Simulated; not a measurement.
Method: DFT PBE, scalar-relativistic, plane waves, PAW. All cells share a 420 eV cutoff and Γ-centred k meshes spaced at most about 0.3 Å⁻¹ (about 0.25 or finer for metals, 2π included). No spin polarisation.

All energies are static (0 K, no zero-point motion).

Two forms of In₃GeO₂ were relaxed alike.

A.

```
In Ge O
1.0
     6.32487    0.00000    0.00000
    -3.16244    5.47750    0.00000
     0.00000    0.00000    3.27274
In Ge O
3 1 2
Direct
  0.50000 0.00000 0.50000
  0.00000 0.50000 0.50000
  0.50000 0.50000 0.50000
  0.00000 0.00000 0.00000
  0.66667 0.33333 0.00000
  0.33333 0.66667 0.00000
```

B.

```
In Ge O
1.0
     2.84637   -7.06582    0.00000
     2.84637    7.06582    0.00000
     0.00000    0.00000    3.09672
In Ge O
3 1 2
Direct
  0.80661 0.19339 0.00000
  0.19339 0.80661 0.00000
  0.50000 0.50000 0.50000
  0.00000 0.00000 0.00000
  0.50000 0.00000 0.50000
  0.00000 0.50000 0.50000
```

Task: Which would you expect to be lower, and how large is the difference?

Result: B is lower, by 0.32 eV/atom. A has space group P6/mmm (No. 191), 18.9 Å³/atom and no gap on its mesh; B has space group Cmmm (No. 65), 20.8 Å³/atom and no gap. The shortest distance is 2.45 Å (In–O) in A and 2.25 Å (In–O) in B. The lower one is the more open, so pressure narrows the difference. In A, In is surrounded by 4 O at 2.45 Å, 6 In at 3.16–3.27 Å and 4 Ge at 3.56 Å; Ge has 2 Ge at 3.27 Å, 12 In at 3.56 Å and 6 O at 3.65 Å; O has 6 In at 2.45 Å, 2 O at 3.27 Å, 3 Ge at 3.65 Å and 3 O at 3.65 Å. In B, around In on a site of symmetry m2m lie 4 O at 2.25 Å and 1 Ge at 2.73 Å; Ge is surrounded by 2 In at 2.73 Å, 2 Ge at 3.10 Å and 4 In at 3.24 Å; around O lie 4 In at 2.25 Å; 1 more site not described. Both come from invented guesses.

In P6/mmm, Cmmm an odd number of electrons in the primitive cell allows no gap without spin; a larger cell or a magnetic state could open one. Cells relaxed within their symmetry can be saddle points.
